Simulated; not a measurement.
input.yaml

```yaml
crystal:
  lattice:
    - [2.88576798, 0.0, 0.0]
    - [-1.44288399, 2.4991483801, 0.0]
    - [0.0, 0.0, 5.1280634899]
  atoms:
    - { symbol: Ta, position: [0.3333333333, 0.6666666667, 0.25] }
    - { symbol: Ta, position: [0.6666666667, 0.3333333333, 0.75] }
hamiltonian:
  xc: r2scan
  pseudopotentials:
    kind: paw_fr
    paw:
      Ta: "pseudopotentials/Ta.paw"
basis:
  ecutwfc: 500
  fft_grid_basis: typed
kpoints:
  mp_grid: { grid: [13, 13, 6], shift: [0, 0, 0] }
magnetization:
  noncollinear: true
  spin_orbit: true
scf:
  occupations: { method: fermi_dirac, width: 0.1 }
```

Output

```
Engine: dft, x86_64-unknown-linux-gnu
Pseudopotentials: kind: paw_fr
Pseudopotential: Ta, paw_fr, valence charge 13, recommended cutoff 500 eV (meta_gga) 
Functional definition: r2SCAN
  parameter k0 = 0.174
  parameter k1 = 0.065
  parameter a1 = 4.9479
  exchange = r2scan_x(k0 = k0, k1 = k1, a1 = a1)
  correlation = r2scan_c
non-collinear run that drives no moment, with spin-orbit: no starting moment large enough to seed its density (crystal.atoms[].spin), no starting occupations that ask for one, no magnetisation constraint and no magnetic field, so the semilocal B_xc is pinned to zero
Crystal: 2 atoms, lattice volume = 36.983 Å³
Basis set: ecut = 500 eV, 931 PW (Γ), exchange–correlation on 96×96×160 points (64 copies of the dense FFT grid, shifted against one another)
Bands: 34, of which v1, the nominal top of the filled ones, is band 26 counted from 1 (25 counted from 0)
Symmetry: 24 space group operations + 24 with time reversal
Magnetic group: BNS 194.264 (UNI 1494), of the structure as read, at distance tolerance 3.3e-5 Å
k-points: 84 of 1014
Projection manifold: j_resolved (fully-relativistic pseudo-atomic orbitals)
Non-local potential: Ta, projectors of the file, l = 0: 3, l = 1: 4, l = 2: 4, l = 3: 2
PAW form: soft (Blöchl's): semilocal exchange-correlation on the pseudo side does not see the compensation charge
PAW frozen core: Ta, regenerated for the run's functional (the file was generated under x = pbe(κ = 0.804, μ = 0.2195149727645171), c = pbe(β = 0.06672455060314922))
PAW one-centre angular grid: Ta, 590 points (default); XC on 160 Gauss nodes
Initial density: superposition of atomic densities (chi_scale 0.1, normalization cell)
Initial wavefunctions: pseudopotential atomic-orbital guess
Functional: x = r2scan, c = r2scan; τ floored in thin density (d = 2e-4 eV/Å³)
iter 1 solved again at ethr=2.13e-3 eV; its pass at ethr=3.10e-3 eV (dr2=5.53e-1 eV) is discarded
SCF iter   1: F=—  HF=-19840.235227 eV  |F-HF|=—  |Δ(HF+E_count)|=         —  Δρ=4.13e-2  dr2=5.57e-1  dr2_τ=5.62e-3  dr2_m=0.00e0 (ungated)  ethr=2.13e-3  |M|=0.00e0 ∫|m|=0.00e0 μB  |m|>n=0.0e0 m-floor=0.0e0 τ_xc=0.0e0  β_m=0.30  ⟨swp⟩=1.0  Hψ=8777  notcnv=0
spin=Noncollinear: Kerker preconditioning applied to the charge; magnetization (m_x, m_y, m_z) channels mix plain (no charge-response kernel on spin).
SCF iter   2: F=—  HF=-19840.297877 eV  |F-HF|=—  |Δ(HF+E_count)|=   6.26e-2  Δρ=3.25e-2  dr2=3.31e-1  dr2_τ=3.14e-3  dr2_m=0.00e0 (ungated)  ethr=2.13e-3  |M|=0.00e0 ∫|m|=0.00e0 μB  |m|>n=0.0e0 m-floor=0.0e0 τ_xc=0.0e0  β_m=0.65  ⟨swp⟩=2.0  Hψ=1665  notcnv=0
SCF iter   3: F=—  HF=-19840.299502 eV  |F-HF|=—  |Δ(HF+E_count)|=   1.62e-3  Δρ=3.59e-3  dr2=3.80e-3  dr2_τ=1.79e-4  dr2_m=0.00e0 (ungated)  ethr=1.27e-3  |M|=0.00e0 ∫|m|=0.00e0 μB  |m|>n=0.0e0 m-floor=0.0e0 τ_xc=0.0e0  β_m=0.76  ⟨swp⟩=2.3  Hψ=2546  notcnv=0
SCF iter   4: F=—  HF=-19840.300082 eV  |F-HF|=—  |Δ(HF+E_count)|=   5.81e-4  Δρ=7.89e-4  dr2=1.48e-4  dr2_τ=1.01e-5  dr2_m=0.00e0 (ungated)  ethr=1.46e-5  |M|=0.00e0 ∫|m|=0.00e0 μB  |m|>n=0.0e0 m-floor=0.0e0 τ_xc=0.0e0  β_m=0.85  ⟨swp⟩=2.3  Hψ=2606  notcnv=0
SCF iter   5: F=—  HF=-19840.300143 eV  |F-HF|=—  |Δ(HF+E_count)|=   6.11e-5  Δρ=1.27e-4  dr2=4.01e-6  dr2_τ=1.52e-7  dr2_m=0.00e0 (ungated)  ethr=5.68e-7  |M|=0.00e0 ∫|m|=0.00e0 μB  |m|>n=0.0e0 m-floor=0.0e0 τ_xc=0.0e0  β_m=0.93  ⟨swp⟩=2.8  Hψ=2614  notcnv=0
SCF iter   6: F=—  HF=-19840.300144 eV  |F-HF|=—  |Δ(HF+E_count)|=   7.82e-7  Δρ=2.97e-5  dr2=2.52e-7  dr2_τ=7.97e-9  dr2_m=0.00e0 (ungated)  ethr=1.54e-8  |M|=0.00e0 ∫|m|=0.00e0 μB  |m|>n=0.0e0 m-floor=0.0e0 τ_xc=0.0e0  β_m=0.96  ⟨swp⟩=2.2  Hψ=2076  notcnv=0
SCF iter   7: F=-19840.300144 eV  HF=-19840.300144 eV  |F-HF|=5.03e-9  |Δ(HF+E_count)|=   7.79e-8  Δρ=4.25e-6  dr2=2.87e-9  dr2_τ=8.60e-11  dr2_m=0.00e0 (ungated)  ethr=3.85e-10  |M|=0.00e0 ∫|m|=0.00e0 μB  |m|>n=0.0e0 m-floor=0.0e0 τ_xc=0.0e0  ⟨swp⟩=3.0  Hψ=3104  notcnv=0
SCF 1 converged in 7 iterations: F = -19840.300144 eV  dr2 = 2.87e-9
SCF converged after 7 iterations
Magnetization: |M| = 0.0000 μB,  M = (+0.0000, +0.0000, +0.0000) μB
Absolute magnetization: 0.0000 μB (∫|m|)
  site 0: m = (+0.0000, +0.0000, +0.0000) μB, |m| = 0.0000 μB  (R = 1.19 Å)
  site 1: m = (+0.0000, +0.0000, +0.0000) μB, |m| = 0.0000 μB  (R = 1.19 Å)
Free energy (F): -19840.300144 eV
Harris-Foulkes:  -19840.300144 eV  (|F-HF|=5.03e-9)
Internal energy: -19840.215746 eV  (E = F + TS)
E sigma→0 (E₀):  -19840.257945 eV
Entropy (-TS):   -0.084398 eV (-42.199 meV/atom)
Fermi energy:    18.352131 eV
--- Per-component energies (eV) ---
  E_band       = -251.275197
  E_kinetic    = 732.670768
  E_local      = -1133.312862  (includes V_loc(G=0)·N_el)
  E_nonlocal   = 23.323153
  E_hartree    = 393.025735
  E_xc         = -407.587132
  E_vxc        = -442.750492  (∫ρ·V_xc dr)
  E_paw        = -16791.725532  (= ΣΔE_a)
  E_vpaw       = -239.630782  (= ΣTr[D̂ρ^β])
  E_aug_tail   = 0.000155  (compensation charges beyond the density's cutoff)
  E_vtau       = 22.372822  (kinetic-family band-sum trace: ∫τ·v_τ [+ j·A + Jᵃ·Aᵃ] dr)
  E_ewald      = -2655.044786
  E_core_change = -1.565246  (= ΣΔE_core)
  E_smearing   = -0.084398  (= −TS)
  E_closure    = 0.000000  (closes the sum)
  Σ components = -19840.300144   (vs F -19840.300144, Δ=0.00e0)
```

Command:

```sh
dft run input.yaml --threads 1 --pin off --max-ram 3584MiB --backend cpu --events-out ev --progress --plain --runs-dir out
```

On 1 thread of Intel(R) Xeon(R) Platinum 8259CL CPU @ 2.50GHz (Skylake/Cascade Lake) (shared host) this took about 30 s of wall time and 30 s of CPU time.
